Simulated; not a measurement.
# AsP: pressure against volume per atom

All results are calculated. Periodic Kohn-Sham DFT of a crystal at fixed atoms; pressure and stress are positive in compression; the energy is the free energy less that of spherical unpolarised free atoms; site moments are those in the method's own spheres, positive along +z.

Cell of the first row (space group F-43m, No. 216):
```
cell vectors (Å)
   0.0000     2.8727     2.8727
   2.8727     0.0000     2.8727
   2.8727     2.8727     0.0000
atoms (fractions of the cell vectors)
As  0.00000  0.00000  0.00000
P   0.25000  0.25000  0.25000
```

Settings of every row: method frozen-core PAW; functional PBE; relativity scalar; k mesh 12x12x12; filling fermi-dirac; smearing width 0.05 eV; wave cutoff 420 eV; paw set soft_2.

Atom start moment: 0 on all atoms.

Limits: the cell comes from a prototype or a list of computed structures and needn't be the stable phase.

| row | volume per atom (Å³) | pressure (GPa) |
| --- | --- | --- |
| 1 | 23.707 | 2.782 |
| 2 | 24.331 | 1.307 |
| 3 | 24.954 | ? |
| 4 | 25.578 | -1.114 |
| 5 | 26.202 | -2.101 |

Question: what pressure should row 3 give?

Worked fit of pressure. Take u = (V_r/V)^(2/3) − 1 with V_r = 24.954 Å³ an atom, which is twice the finite (Eulerian) strain; such expansions in the strain, on which the Birch-Murnaghan equation of state is built, carry the rest volume and the bulk modulus. The shown rows have u = 0.03477, 0.017, -0.01633, -0.03201. Least squares give pressure = 0.0164 + 72.554 × u + 200.55 × u² GPa; a straight line predicts inner rows, each left out in turn, worse (root mean square 0.13 against 0.0022 GPa). The rows lie off it by 0.000, -0.001, 0.001, 0.000. The pressure vanishes at u = -0.0002, or V = 24.96 Å³ an atom, and there the bulk modulus at fixed shape and fractions is B = −V dP/dV = (2/3)(1 + u) dP/du = 48.3 GPa. The withheld row has u = 0, so the fit gives 0.0164 + 72.554 × (0) + 200.55 × (0)² = 0.016 GPa.

The calculation gave 0.012 GPa. The fit lies 0.004 GPa (33 % of the value, 0.082 % of the column's range) above it; its largest miss of a shown row is 0.001 GPa.

Timing: 5 timed runs behind this (inputs of 2 atoms) took 5.9 to 28 s of wall time each (median 6.4 s), on one thread (processor not recorded). The program was a development build.
